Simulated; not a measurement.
V2O5 — ¹⁷O NMR of the central transition

Cell: a measured structure from the Crystallography Open Database (COD), its atoms then relaxed with PBE in this cell.

Space group Pmmn:1 (No. 59); a = 3.5640, b = 11.5120, c = 4.3680 Å.

```csv
site,Wyckoff,site symmetry,x,y,z
V,4e,m..,0.0000,0.8515,0.1133
O5,4e,m..,0.0000,0.8550,0.4759
O9,4e,m..,0.0000,0.6809,0.9947
O13,2a,mm2,0.0000,0.0000,0.0017
```

One atom of each set is listed.

All values are calculated (DFT, PBEsol, plane waves and PAW, scalar-relativistic, 420 eV cutoff, Γ-centred 7×2×6 k-points, Fermi–Dirac smearing 0.02 eV), not measured.

¹⁷O has I = 5/2 and Q = -25.58 mb (Pyykkö 2018); at 16.4 T its Larmor frequency is ν₀ = 94.7 MHz. Only the quadrupole interaction is simulated: positions count from each site's isotropic chemical shift, and J coupling is left out, as are shift anisotropy and dipolar coupling, which fast spinning averages.

The O sites: O5 (4 atoms; 1 V at 1.58 Å); O9 (4 atoms; 3 V at 1.88–2.03 Å); O13 (2 atoms; 2 V at 1.78 Å, angle 148°).

Fitted components of the simulated spectrum:

```csv
component,|C_Q| (MHz),η
A,0.870,0.59
B,3.06,0.68
C,3.64,0.05
```

**Question.** Which site most likely gives which component?

**Answer.** By the calculation, A is O5, B is O9, C is O13. At O13 V_zz points along the bisector of its two bonds (within 1°). Like point charges on the first shell alone (each adding as 1/d³) would give another order (O9 < O5 < O13): the covalent part of each bond and the atoms beyond the first shell count as well.

The largest force is 0.4 eV/Å, so the atoms aren't at the calculated equilibrium and relaxing them would move these values.

The run took 11 s of wall time (38 s of CPU time) and 0.85 GiB at its peak, on 4 threads of Intel Xeon Platinum 8259CL CPU @ 2.50GHz (Skylake/Cascade Lake) (x86_64; 16 cores open to the job, memory cap 8.0 GiB, no GPU), a shared host with a load of 0.4 a core.
